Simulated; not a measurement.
**rocksalt-structured LuBi**

The computed numbers are results of r²SCAN, scalar-relativistic (no spin polarisation) in a plane-wave PAW code at 500 eV, 10×10×10 k-mesh, Gaussian smearing of 0.05 eV. The datasets are the program's generated set soft_2.

Space group Fm-3m (No. 225). a = 6.203 Å, b = 6.203 Å, c = 6.203 Å, α = 90.00°, β = 90.00°, γ = 90.00°
| atom | site | symmetry | x | y | z |
| --- | --- | --- | --- | --- | --- |
| Lu | 4b | m-3m | 0.5000 | 0.0000 | 0.0000 |
| Bi | 4a | m-3m | 0.0000 | 0.0000 | 0.0000 |

The cell was built from a prototype; rock salt is the usual structure of such lanthanide and actinide compounds.

**Question.** Which orbitals carry the states at the Fermi level, and how many states are there?

**Answer.** Within 0.1 eV of it: Lu 5d 62 %, Bi 6p 38 % (shares among the projected shells; no valence p shell of Lu is among them). Semilocal functionals place a filled 4f shell too near the Fermi level, by some eV. The density of states at the Fermi level is about 0.19 states/eV per cell, averaged over 0.3 eV.

Density of states (tetrahedra, averaged over 0.5 eV; states/eV per cell of 2 atoms; energy in eV from the Fermi level):

```tsv
E (eV)	DOS
-6.10	28.0
-5.60	0.0
-5.10	0.1
-4.60	0.6
-4.10	1.4
-3.60	1.3
-3.10	0.7
-2.60	1.4
-2.10	3.0
-1.60	2.1
-1.10	0.9
-0.60	0.3
-0.10	0.2
0.40	0.3
0.90	0.6
1.40	1.1
1.90	1.8
2.40	2.6
2.90	4.2
3.40	2.2
3.90	3.1
4.40	2.6
4.90	2.0
5.40	1.0
5.90	1.4
```

Formal charges Lu³⁺, Bi³⁻ balance and leave closed shells on every ion, yet the run finds no gap: the anions' valence bands overlap the cations' empty bands by 1.0 eV on the mesh. A better functional would shrink the overlap, but with one this large it would likely leave a semimetal or metal.

These numbers lack spin–orbit coupling.

Timing: the r2SCAN single point behind this (2 atoms in its input) took 25 s of wall time on 2 threads of Arm Neoverse V1, with a peak memory of 0.55 GiB. Command: `dft run input.yaml --threads 2 --pin off --max-ram 2662MiB --backend cpu --events-out ev --progress --plain --runs-dir out`. The host was shared with other jobs. The program was a development build.
